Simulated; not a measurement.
Two free-standing sheets computed with a PAW code: OsBr2 (1T monolayer, relaxed with r2SCAN, a = 3.794 Å); YN (honeycomb monolayer, relaxed with r2SCAN, a = 3.795 Å). These are one-electron levels of isolated sheets against the vacuum level; interface dipoles and quasiparticle corrections are left out. Computed values alone, no measurements; non-magnetic cells, some hypothetical.

```json
{"level": "r2SCAN", "OsBr2 valence top (eV)": "-4.63", "OsBr2 conduction bottom (eV)": "-2.98", "YN valence top (eV)": "-3.33", "YN conduction bottom (eV)": "-2.19"}
{"level": "HSE06", "OsBr2 valence top (eV)": "-5.28", "OsBr2 conduction bottom (eV)": "-2.62", "YN valence top (eV)": "-3.92", "YN conduction bottom (eV)": "-2.10"}
{"level": "HSE06+SOC", "OsBr2 valence top (eV)": "-5.19", "OsBr2 conduction bottom (eV)": "-2.57", "YN valence top (eV)": "-3.85", "YN conduction bottom (eV)": "-2.10"}
{"level": "PBE0", "OsBr2 valence top (eV)": "-5.67", "OsBr2 conduction bottom (eV)": "-2.25", "YN valence top (eV)": "-4.32", "YN conduction bottom (eV)": "-1.77"}
```

Task: Work out the band offsets of the pair with HSE06+SOC.

Result: Valence offset: -3.85 − (-5.19) = 1.34 eV, with YN on top. Conduction offset: |-2.57 − (-2.10)| = 0.47 eV, with OsBr2 lower.

Task: Which type of alignment is that, and where do carriers collect?

Result: Type II: holes collect in YN and electrons in OsBr2, across an interlayer gap of -2.57 − (-3.85) = 1.28 eV. All levels in the table give this type.

Task: What is the lattice mismatch?

Result: (3.795 − 3.794)/3.794 = 0.0 %, small enough for a commensurate stack with little strain.

Task: Do the edges of OsBr2 straddle the water redox levels at pH 0, −4.44 and −5.67 eV?

Result: The conduction bottom, -2.57 eV, lies 1.87 eV above H⁺/H₂, and the valence top, -5.19 eV, 0.48 eV above O₂/H₂O: no.

Only the levels marked +SOC include spin-orbit coupling.

Where an edge lies off the special points, it is a point of the mesh or the k point where a search put PBE's edge or least direct gap, reused for the other functionals, whose own edges may lie a little apart.

The meshes of the hybrids are coarse, so their gaps aren't converged to the digits shown.

For some runs the program warns that the potential is rough where the density is thin, which bears on empty states near the vacuum.

Run times: 14 timed runs behind this (inputs of 2 to 3 atoms) took 5.5 to 57 s of wall time each (median 23 s), on 2 threads of AMD EPYC 7R13 (Zen 3), plus one NVIDIA H100 GPU for 10 of the runs. Among them: PBE band structure (2 runs), 5.5 to 6.3 s each on 2 threads; r2SCAN single point (2 runs), 9.2 to 11 s each on 2 threads; r2SCAN relaxation (2 runs), 14 to 15 s each on one NVIDIA H100 GPU, with 2 threads; PBE relaxation (2 runs), 16 to 39 s each on one NVIDIA H100 GPU, with 2 threads; PBE0 single point (2 runs), 29 to 32 s each on one NVIDIA H100 GPU, with 2 threads; HSE06 single point (2 runs), 32 to 38 s each on one NVIDIA H100 GPU, with 2 threads. Each time covers all that its run computed. The hosts were shared, and the program was a development build.
